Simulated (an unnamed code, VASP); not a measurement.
## SnS: VASP beside the unnamed code

Contents of INCAR:

```
SYSTEM = SnS
PREC = Accurate
ENCUT = 520
EDIFF = 1E-6
ISMEAR = 0
SIGMA = 0.05
LREAL = .False.
LASPH = .True.
NELM = 100
ALGO = Normal
ISIF = 2
LWAVE = .False.
LCHARG = .False.
GGA = PS
NBANDS = 17
```

The input KPOINTS:

```
regular mesh
0
Gamma
  6 6 6
  0 0 0
```

Contents of POSCAR:

```
SnS
1.0
    0.0000000000      2.8400000000      2.8400000000
    2.8400000000      0.0000000000      2.8400000000
    2.8400000000      2.8400000000      0.0000000000
Sn S
1 1
Direct
    0.0000000000      0.0000000000      0.0000000000
    0.5000000000      0.5000000000      0.5000000000
```

Input for the unnamed code:

```yaml
crystal:
  lattice:
    - [0.0, 2.84, 2.84]
    - [2.84, 0.0, 2.84]
    - [2.84, 2.84, 0.0]
  atoms:
    - { symbol: Sn, position: [0.0, 0.0, 0.0] }
    - { symbol: S, position: [0.5, 0.5, 0.5] }
basis:
  ecutwfc: 420
kpoints:
  mp_grid: { grid: [6, 6, 6] }
hamiltonian:
  xc: pbesol
scf:
  occupations: { method: gaussian, width: 0.05 }
output:
  forces: true
  stress: true
  eigenvalues: true
```

Measurements of this composition are mostly on another form, of space group No. 62.

Alike in both runs: task single point; functional PBEsol; k mesh 6 × 6 × 6; occupations gaussian, width 0.05 eV; no spin polarisation.

|  | VASP | unnamed code |
| --- | --- | --- |
| version | VASP 6.6.1 | unnamed code |
| potentials or method | VASP PAW PBE potentials, release 64 (Sn_d, S) | scalar-relativistic, plane waves, PAW |
| plane-wave cutoff (eV) | 520 | 420 |
| valence electrons in the cell | 20 | 20 |

VASP gave:

* gap on the k mesh at the Fermi level (eV): 1.04
* least direct gap on the mesh (eV): 1.04
* pressure (GPa): 1.6

**Question.** What did the unnamed code give for the same quantities?

**Answer.** gap on the k mesh at the Fermi level (eV): 1.05; least direct gap on the mesh (eV): 1.05; pressure (GPa): 1.6.

Caveats: the PAW data sets were made with another functional, which shifts forces and pressure a little (VASP); spin-orbit coupling is left out, which moves the levels of the heavy elements. A k mesh can miss the band edges.

Run times:

|  | VASP | unnamed code |
| --- | --- | --- |
| wall time | not given | 2 s |
| run on | 1 core | 1 thread |
| processor | AMD EPYC 9R45 (Zen 5) | not recorded |
| launch command | `mpirun -np 1 vasp_std > vasp.out` | `dft run input.yaml --threads 1 --pin off --max-ram 1228MiB --backend cpu --events-out ev --progress --plain --runs-dir out` |

Each run was timed once on a host shared with other jobs, which can slow it. A run may also have computed things that aren't shown. The unnamed code was a development build. These times show the scale of the cost.
